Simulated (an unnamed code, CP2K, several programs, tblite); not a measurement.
Energy against volume for Al3Sb2P, ordered on the zincblende lattice (Imm2) with 6 atoms a cell, at fixed shape and fractional coordinates, computed by several methods (PBE and r2SCAN, where shown, with plane waves in the unnamed code); the cell shown is that of r2SCAN. With free coordinates or axes held, a curve is too stiff, and on another method's shape its minimum isn't the method's own volume. The symmetry is Imm2 (No. 44, orthorhombic); a = 4.199 Å, b = 12.597 Å, c = 5.930 Å in the conventional setting, 26.14 Å³ an atom. Around P lie 4 Al at 2.38–2.45 Å; around Al lie 2 P at 2.45 Å and 2 Sb at 2.66 Å; around Sb lie 4 Al at 2.64–2.67 Å; around Al lie 1 P at 2.38 Å and 3 Sb at 2.64–2.67 Å. The structure was generated, not taken from experiment, and needn't be the ground state; spin polarisation is off. Energies count from each curve's lowest point; fits are third-order Birch-Murnaghan.

```cif
data_structure
_symmetry_space_group_name_H-M 'Imm2'
_symmetry_Int_Tables_number 44
_cell_length_a 4.1987
_cell_length_b 12.5973
_cell_length_c 5.9298
_cell_angle_alpha 90.000
_cell_angle_beta 90.000
_cell_angle_gamma 90.000
_cell_volume 313.64
loop_
_atom_site_label
_atom_site_type_symbol
_atom_site_symmetry_multiplicity
_atom_site_Wyckoff_symbol
_atom_site_fract_x
_atom_site_fract_y
_atom_site_fract_z
_atom_site_occupancy
P1 P 2 a 0.00000 0.00000 0.00290 1
Al1 Al 2 b 0.50000 0.00000 0.21659 1
Sb1 Sb 4 d 0.00000 0.33532 0.99794 1
Al2 Al 4 d 0.50000 0.34692 0.26732 1
```

light PBE (260 eV, its own mesh), on the shape of the cell shown:
```
V (Å³/atom)  E (meV/atom)
     24.046         58.56
     25.091         18.48
     26.137          1.40
     27.182          0.00
     28.228         14.22
     29.273         35.34
```
The points scatter about a smooth fit, as a low cutoff and a light mesh can make them, so no fit is quoted.

GFN1-xTB (tblite), on the shape of the cell shown, as a cluster of 48 atoms at the zone centre:
```
V (Å³/atom)  E (meV/atom)
     23.000         31.40
     24.569          0.00
     26.137         14.87
     27.705         60.28
     29.273        125.93
```
This method gives a far smaller gap than DFT in a full basis, or none.
V₀ = 24.75 Å³ an atom and B₀ = 70 GPa.

Task: r2SCAN, on the shape of its own relaxed cell, gives
```
V (Å³/atom)  E (meV/atom)
     24.569         21.39
     25.353          5.06
     26.137          0.00
     26.921          4.56
     27.705         17.33
```
What equilibrium volume and bulk modulus follow?

Result: V₀ = 26.14 Å³ an atom and B₀ = 65 GPa.

PBE/SZV (CP2K), on the shape of the cell shown:
```
V (Å³/atom)  E (meV/atom)
     23.000        180.63
     24.569         66.00
     26.137         10.92
     27.705          0.00
     29.273         21.84
```
V₀ = 27.38 Å³ an atom and B₀ = 62 GPa.

Task: PBE/DZVP (CP2K), on the shape of the cell shown, gives
```
V (Å³/atom)  E (meV/atom)
     23.000        124.11
     24.569         35.83
     26.137          0.00
     27.705          2.63
     29.273         33.36
```
What equilibrium volume and bulk modulus follow?

Result: V₀ = 26.78 Å³ an atom and B₀ = 58 GPa.

Spin-orbit coupling is left out, which matters wherever the heavy atoms make up the band edges.

Wall times, where recorded: PBE single point in the unnamed code (6 runs, 6 atoms), 3.4 to 5 s each on 2 threads; r2SCAN single point in the unnamed code (5 runs, 6 atoms), 31 to 34 s each on 2 threads. They ran on Arm Neoverse N1. Each time covers all that its run computed. The hosts were shared, so the times are rough. The unnamed code was a development build.
